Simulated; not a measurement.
Theory: DFT PBE, scalar-relativistic, plane waves, PAW. All cells share a 420 eV cutoff and Γ-centred k meshes spaced at most about 0.3 Å⁻¹ (2π included). No spin polarisation.

Temperature and zero-point effects are left out.

Two relaxed structures of BeCdS4:

A.

```yaml
crystal:
  lattice:
    - [4.84225, 0.00000, 0.00000]
    - [0.00000, 3.79336, 0.00000]
    - [-0.01369, 0.00000, 5.93070]
  atoms:
    - { symbol: Be, position: [0.00000, 0.00000, 0.00000] }
    - { symbol: Cd, position: [0.50000, 0.50000, 0.50000] }
    - { symbol: S, position: [0.69971, 0.50000, 0.07747] }
    - { symbol: S, position: [0.30029, 0.50000, 0.92253] }
    - { symbol: S, position: [0.14570, 0.00000, 0.37037] }
    - { symbol: S, position: [0.85430, 0.00000, 0.62963] }
```

B.

```yaml
crystal:
  lattice:
    - [-2.09312, 3.39207, 4.27851]
    - [2.09312, -3.39207, 4.27851]
    - [2.09312, 3.39207, -4.27851]
  atoms:
    - { symbol: Be, position: [0.00000, 0.00000, 0.00000] }
    - { symbol: Cd, position: [0.50000, 0.00000, 0.50000] }
    - { symbol: S, position: [0.68977, 0.55752, 0.44674] }
    - { symbol: S, position: [0.11077, 0.24302, 0.55326] }
    - { symbol: S, position: [0.88923, 0.44248, 0.13225] }
    - { symbol: S, position: [0.31023, 0.75698, 0.86775] }
```

Task: Which form is favoured at zero pressure, and by what margin per atom?

Result: B is lower, by 19 meV/atom. A has space group P2/m (No. 10), 18.2 Å³/atom and a gap of 0.64 eV on its mesh; B has space group I222 (No. 23), 20.3 Å³/atom and a gap of 1.31 eV. Counting S atoms around Be and Cd (those within 1.25 times the shortest such distance or 1.15 times the sum of covalent radii, 1.27 where that leaves under three), A has Be 6, Cd 6 and B has Be 4, Cd 4. A and B both hold S–S pairs. In A, Be has 6 S at 2.31–2.43 Å; Cd has 6 S at 2.67–2.69 Å; S on its first site is surrounded by 1 S at 2.14 Å, 2 Be at 2.43 Å and 1 Cd at 2.69 Å; 1 more site not described. In B, around Be lie 4 S at 2.20 Å; Cd is surrounded by 4 S at 2.58 Å; S is surrounded by 1 S at 2.16 Å, 1 Be at 2.20 Å and 1 Cd at 2.58 Å. Both come from invented guesses. The lowest form computed isn't among them: it has Be and Cd ordered on pyrite sites, space group P2_1/c (No. 14), 17.7 Å³/atom and lies 12 meV/atom below the best shown.

Weakly bound directions are ill-defined at this level, which has no dispersion term (I222), and this can change margins and order among such cells. Kohn–Sham gaps at this level usually fall short of measured ones. Cells relaxed within their symmetry can be saddle points. Some structure types and database cells were kept out of the candidates from the start, so a known form may be missing.
